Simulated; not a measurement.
The calculation used an electronic-structure code, DFT PBE, scalar-relativistic, plane waves, PAW. All cells share a 420 eV cutoff and Γ-centred k meshes spaced at most about 0.3 Å⁻¹ (about 0.25 or finer for metals, 2π included). No spin polarisation.

All energies are static (0 K, no zero-point motion).

Question: Order these relaxed structures of ScBSbP3 by energy, lowest first, with the energy over the lowest of them.
1.

```
CELL_PARAMETERS angstrom
4.04686 0.00000 0.00000
0.00000 4.84752 0.00000
0.00000 0.00000 8.48422
ATOMIC_POSITIONS crystal
Sc 0.00000 0.50000 0.50000
B 0.00000 0.00000 0.00000
Sb 0.50000 0.00000 0.00000
P 0.50000 0.00000 0.35826
P 0.50000 0.00000 0.64174
P 0.00000 0.00000 0.50000
```

2.

```
CELL_PARAMETERS angstrom
6.45165 0.00000 0.00000
-3.22582 5.58729 0.00000
0.00000 0.00000 3.08632
ATOMIC_POSITIONS crystal
Sc 0.00000 0.00000 0.00000
B 0.33333 0.66667 0.00000
Sb 0.66667 0.33333 0.00000
P 0.06615 0.53308 0.50000
P 0.46692 0.53308 0.50000
P 0.46692 0.93385 0.50000
```

3.

```
CELL_PARAMETERS angstrom
3.98471 0.00000 0.00000
-1.99236 3.45086 0.00000
0.00000 0.00000 9.46871
ATOMIC_POSITIONS crystal
Sc 0.33333 0.66667 0.16798
B 0.00000 0.00000 0.48775
Sb 0.66667 0.33333 0.95662
P 0.00000 0.00000 0.29872
P 0.00000 0.00000 0.67464
P 0.33333 0.66667 0.79009
```

4.

```
CELL_PARAMETERS angstrom
3.52695 0.00000 0.00000
0.00000 4.21415 0.00000
0.00000 0.00000 8.65722
ATOMIC_POSITIONS crystal
Sc 0.00000 0.00000 0.00000
B 0.00000 0.00000 0.50000
Sb 0.00000 0.50000 0.50000
P 0.50000 0.50000 0.73859
P 0.50000 0.50000 0.26141
P 0.50000 0.50000 0.00000
```

Answer: 3 (0 meV/atom), 2 (495 meV/atom), 4 (641 meV/atom), 1 (766 meV/atom). Forms: cell 3 P3m1; cell 2 P-6m2; cell 4 Pmmm; cell 1 Pmmm. Cell 4 holds P–P units of three or more atoms (shortest 2.26 Å); cell 1 holds P–P chains (shortest 2.35 Å) (bonds between like non-metal atoms; other contacts aren't counted). All come from invented guesses. Even the lowest of the cells shown lies +0.04 eV/atom against the elements.

These runs have no spin–orbit coupling, which can matter for Sb. Cells relaxed within their symmetry can be saddle points. Some structure types and database cells were kept out of the candidates from the start, so a known form may be missing.
